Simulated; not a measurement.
## From a trial cell to the properties of YSn₃ in the AuCu3-type structure

The computed numbers are results of HSE06, scalar-relativistic (no spin polarisation) in a plane-wave PAW code at 420 eV, 6×6×6 k-mesh, Gaussian smearing of 0.05 eV; PAW files: the program's generated set soft_2.

The compound is reported in the structure type of the start.

Starting cell:

```xyz
4
Lattice="4.6815 0.0000 0.0000 0.0000 4.6815 0.0000 0.0000 0.0000 4.6815" Properties=species:S:1:pos:R:3 pbc="T T T"
Y     0.0000    0.0000    0.0000
Sn    0.0000    2.3408    2.3408
Sn    2.3408    2.3408    0.0000
Sn    2.3408    0.0000    2.3408
```

The steps in volume:

| run | level | k-mesh | kind | V (Å³/atom) | P (GPa) | E − E(final) (meV/atom) | gap on the mesh (eV) |
| --- | --- | --- | --- | --- | --- | --- | --- |
| 1 | PBE | 4×4×4 | fixed cell | 25.65 | 1.6 | – | metal |
| 2 | PBE | 4×4×4 | fixed cell | 25.92 | 1.0 | – | metal |
| 3 | PBE | 4×4×4 | fixed cell | 26.41 | -0.1 | – | metal |
| 4 | HSE06 | 6×6×6 | fixed cell | 26.41 | -1.3 | 2.6 | metal |
| 5 | HSE06 | 6×6×6 | fixed cell | 26.17 | -0.8 | 0.9 | metal |
| 6 | HSE06 | 6×6×6 | fixed cell | 25.81 | 0.0 | 0.0 | metal |

The volume is at zero pressure for this level.

The final structure (symmetry read at 0.01 Å). It takes space group Pm-3m (No. 221, cubic). The conventional cell has a = 4.691 Å, b = 4.691 Å, c = 4.691 Å, α = 90.00°, β = 90.00°, γ = 90.00°. Y (site symmetry m-3m) is surrounded by 12 Sn at 3.32 Å. Sn (site symmetry 4/mmm) is surrounded by 4 Y at 3.32 Å and 8 Sn at 3.32 Å. (Shells end 15 % past the nearest neighbour.)

- At the final geometry the gap, band path included, is zero (metallic).
- The equation of state gives B0 = 64 GPa.
- The runs in the table took roughly 16 core-minutes.

**Why it comes out so.**

With 53 valence electrons in the calculation's cell and no magnetic order, the bands, two electrons each, can't all be full or empty: band theory demands a metal. (Only strong correlation, outside this picture, could make a Mott insulator of it.)

Pressures of hybrids are less tightly converged. For a metal under a hybrid functional this mesh is coarse.
